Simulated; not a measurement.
Level of theory: DFT PBE, scalar-relativistic, plane waves, PAW. All cells share a 420 eV cutoff and Γ-centred k meshes spaced about 0.3 Å⁻¹ or finer (0.25 for metals, 2π included). No spin polarisation.

Structures of BRu4, relaxed with PBE:

#1.

Space group Cmmm (No. 65). a = 5.686 Å, b = 7.927 Å, c = 2.796 Å, α = 90.00°, β = 90.00°, γ = 90.00°
| atom | site | symmetry | x | y | z |
| --- | --- | --- | --- | --- | --- |
| B | 2c | mmm | 0.5000 | 0.0000 | 0.5000 |
| Ru | 4j | m2m | 0.5000 | 0.7376 | 0.5000 |
| Ru | 4g | 2mm | 0.2254 | 0.0000 | 0.0000 |

#2.

Space group P6_3/mmc (No. 194). a = 2.773 Å, b = 2.773 Å, c = 18.585 Å, α = 90.00°, β = 90.00°, γ = 120.00°
```json
{"atom": "B", "site": "2d", "symmetry": "-6m2", "x": "0.6667", "y": "0.3333", "z": "0.2500"}
{"atom": "Ru", "site": "4f", "symmetry": "3m.", "x": "0.3333", "y": "0.6667", "z": "0.1727"}
{"atom": "Ru", "site": "4f", "symmetry": "3m.", "x": "0.6667", "y": "0.3333", "z": "0.0575"}
```

#3.

Space group I4/m (No. 87). a = 6.683 Å, b = 6.683 Å, c = 2.735 Å, α = 90.00°, β = 90.00°, γ = 90.00°
| atom | site | symmetry | x | y | z |
| --- | --- | --- | --- | --- | --- |
| B | 2a | 4/m.. | 0.0000 | 0.0000 | 0.0000 |
| Ru | 8h | m.. | 0.2341 | 0.4216 | 0.0000 |

With PBE the energies per atom relative to #1 are: #2 −104 meV, #3 −72 meV.

Task: Does r2SCAN, as single points on these cells at 500 eV, keep the order?

Result: The order stays #2 < #3 < #1.

```tsv
cell	group	coarse PBE screen (meV/atom, to 10)	PBE, fine mesh (meV/atom)	r2SCAN at the PBE cell (meV/atom)	r2SCAN pressure (GPa)	gap PBE (eV)	gap r2SCAN (eV)
#1	Cmmm	0	0	0	-5.4	0.00	0.00
#2	P6_3/mmc	-110	-104	-113	-5.5	0.00	0.00
#3	I4/m	-80	-72	-79	-5.8	0.00	0.00
```

Energies count from #1, gaps are read on the mesh, and pressure is positive in compression.

Trial moments fell under 0.15 μB along the way in Cmmm, P6_3/mmc and I4/m; another start might hold them. With atoms moved at random, #3 ended within 5 meV/atom of its own energy, in a cell of lower symmetry. With atoms moved at random, #2 came back. #1 had no clear such test and can be a saddle point.

Wall time of the runs, where recorded: PBE single point (3 runs, 5 to 10 atoms), 8.1 to 9 s each on one thread; r2SCAN single point (3 runs, 5 to 10 atoms), 18 to 31 s each on one thread; PBE cell relaxation (3 runs, 5 to 10 atoms), 48 to 82 s each on one thread; PBE phonon run, 11 min on 3 threads. They ran on Intel Xeon 6975P-C (Granite Rapids). Launch command of the longest: `dft run input.yaml --threads 3 --pin off --max-ram 7680MiB --backend cpu --events-out ev --progress --plain --runs-dir out`. Each time covers all that its run computed. The hosts were shared, and the program was a development build.
